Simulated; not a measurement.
Method: DFT PBE+D3(BJ), scalar-relativistic, plane waves, PAW. All cells share a 420 eV cutoff and Γ-centred k meshes spaced at most about 0.3 Å⁻¹ (2π included). No spin polarisation.

All energies are static (0 K, no zero-point motion). Both are relaxed sheets, periodic along a and b.

Two forms of GeS were relaxed alike.

A.

```cif
data_structure
_symmetry_space_group_name_H-M 'P 1'
_symmetry_Int_Tables_number 1
_cell_length_a 3.4671
_cell_length_b 3.4671
_cell_length_c 36.5274
_cell_angle_alpha 90.000
_cell_angle_beta 90.000
_cell_angle_gamma 120.000
_cell_volume 380.26
loop_
_atom_site_label
_atom_site_type_symbol
_atom_site_fract_x
_atom_site_fract_y
_atom_site_fract_z
_atom_site_occupancy
Ge1 Ge 0.00000 0.00000 0.18656 1
Ge2 Ge 0.66667 0.33333 0.36097 1
S1 S 0.33333 0.66667 0.22391 1
S2 S 0.33333 0.66667 0.32362 1
```

B.

```cif
data_structure
_symmetry_space_group_name_H-M 'P 1'
_symmetry_Int_Tables_number 1
_cell_length_a 3.4894
_cell_length_b 3.4894
_cell_length_c 34.5044
_cell_angle_alpha 90.000
_cell_angle_beta 90.000
_cell_angle_gamma 120.000
_cell_volume 363.83
loop_
_atom_site_label
_atom_site_type_symbol
_atom_site_fract_x
_atom_site_fract_y
_atom_site_fract_z
_atom_site_occupancy
Ge1 Ge 0.00000 0.00000 0.20482 1
Ge2 Ge 0.66667 0.33333 0.33555 1
S1 S 0.33333 0.66667 0.24410 1
S2 S 0.00000 0.00000 0.37480 1
```

Question: Which is lower in energy, and by how much?

Answer: B is lower, by 13 meV/atom. A has layer group p-3m1 (No. 72), 2.6 Å²/atom and a gap of 2.09 eV on its mesh; B has layer group p3m1 (No. 69), 2.6 Å²/atom and a gap of 1.25 eV. In A, Ge at height 0.00 Å has 3 S at 2.42 Å; S at height 1.36 Å has 3 Ge at 2.42 Å. In B, Ge at height 0.00 Å has 3 S at 2.43 Å; Ge at height 4.51 Å has 3 S at 2.43 Å; S at height 1.36 Å has 3 Ge at 2.43 Å. Both come from invented guesses. Checks on B: no imaginary mode at Γ (other wave vectors untested).

Kohn–Sham gaps at this level usually fall short of measured ones. Cells relaxed within their symmetry can be saddle points.

Both sheets are stacks of two buckled GeS layers with almost the same Ge–S bonds, 2.42 Å in A and 2.43 Å in B, so the 13 meV/atom preference for B most likely reflects how the layers meet rather than a change in covalent bonding. In A, sulfur sits directly above sulfur across the interlayer space, where filled lone pairs repel. In B, germanium faces sulfur in a staggered arrangement and the layers lie closer together. Attraction between aligned layer dipoles may favour this stacking, as may the dispersion term, and the total energies don't separate the two.

The dipoles cancel by inversion in A but add in B. The resulting potential offset between the layers probably pushes the band edges onto opposite layers, which would explain why the gap falls from 2.09 to 1.25 eV. The ordering concerns only these two stackings and doesn't make B the ground state of GeS, whose familiar layered form is puckered and orthorhombic.
